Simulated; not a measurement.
# TlGa3Si under compression: one row to predict

The cell was found from a proposed guess, not taken from experiment.

Theory: DFT PBE, scalar-relativistic, plane waves, PAW. Cutoff 420 eV, Γ-centred 8×8×4 mesh (10-atom cell), Gaussian smearing of 0.10 eV, no spin polarisation.

```xyz
10
Lattice="4.5221 0.0000 0.0000 0.0000 4.5221 0.0000 0.0000 0.0000 10.5031" Properties=species:S:1:pos:R:3 pbc="T T T"
Tl    0.0000    2.2610    7.8570
Tl    2.2610    0.0000    2.6462
Ga    0.0000    2.2610    3.7699
Ga    2.2610    0.0000    6.7332
Ga    2.2610    2.2610    0.0000
Ga    0.0000    0.0000    0.0000
Ga    2.2610    2.2610    5.2516
Ga    0.0000    0.0000    5.2516
Si    0.0000    2.2610    1.2942
Si    2.2610    0.0000    9.2090
```

The cell was set to several volumes, with shape and atoms relaxed at each where symmetry leaves them free. Pressure is positive in compression, and energies count from the lowest row. No row has a gap on its mesh.

| row | V (Å³/atom) | P (GPa) | ΔE (meV/atom) |
| --- | --- | --- | --- |
| 1 | 18.901 | 8.79 | 61.8 |
| 2 | 19.545 | ? | ? |
| 3 | 20.189 | 3.59 | 13.3 |
| 4 | 20.834 | 1.63 | 3.0 |
| 5 | 21.478 | -0.01 | 0.0 |
| 6 | 22.123 | -1.35 | 2.9 |
| 7 | 22.767 | -2.44 | 10.7 |
| 8 | 23.626 | -3.62 | 27.1 |

Question: Find B = −V·ΔP/ΔV from rows 4 and 6 and from rows 1 and 3, and from the two its slope B′ and its value B0 at zero pressure.

Answer: Rows 4 and 6 give −(20.834 + 22.123)/2 × (-1.35 − (1.63))/(22.123 − 20.834) = 49.7 GPa at a mean pressure of 0.14 GPa. Rows 1 and 3 give −(18.901 + 20.189)/2 × (3.59 − (8.79))/(20.189 − 18.901) = 78.9 GPa at a mean pressure of 6.19 GPa. So B′ = (78.9 − 49.7)/(6.19 − (0.14)) = 4.83 and B0 = 49.7 − 4.83 × (0.14) = 49.0 GPa. A third-order Birch–Murnaghan fit to all the energies gives B0 = 49.1 GPa and B′ = 5.5.

Question: Estimate the pressure and energy of row 2.

Answer: From row 5, V0 = 21.478 × (1 + (-0.01)/49.0) = 21.474 Å³/atom. Murnaghan's form P = (B0/B′)·[(V0/V)^B′ − 1] gives (49.0/4.83) × [(21.474/19.545)^4.83 − 1] = 5.84 GPa; the computed pressure is 5.95 GPa, so the estimate is off by -0.11 GPa. The work of compression from row 3, with the mean of the two pressures, gives ΔE = 13.3 + (5.84 + 3.59)/2 × (20.189 − 19.545)/160.2 × 1000 = 32.3 meV/atom (1 eV/Å³ = 160.2 GPa); the computed value is 32.3 meV/atom.

These runs have no spin–orbit coupling, which can matter for Tl. All volumes keep the k mesh of the relaxed cell. A later test with randomly moved atoms came back to the same energy, though modes that don't fit the test's cell weren't probed.

Wall time of the runs with 10 atoms in the input, where recorded: PBE cell relaxation (2 runs), 31 to 92 s each; PBE fixed-volume relaxation (7 runs), 57 to 72 s each. They ran on one thread of Intel Xeon 6975P-C (Granite Rapids). Launch command: `dft run input.yaml --threads 1 --pin off --max-ram 2560MiB --backend cpu --events-out ev --progress --plain --runs-dir out`. This isn't a like-for-like benchmark. The hosts were shared, so the times are rough. The program was a development build.
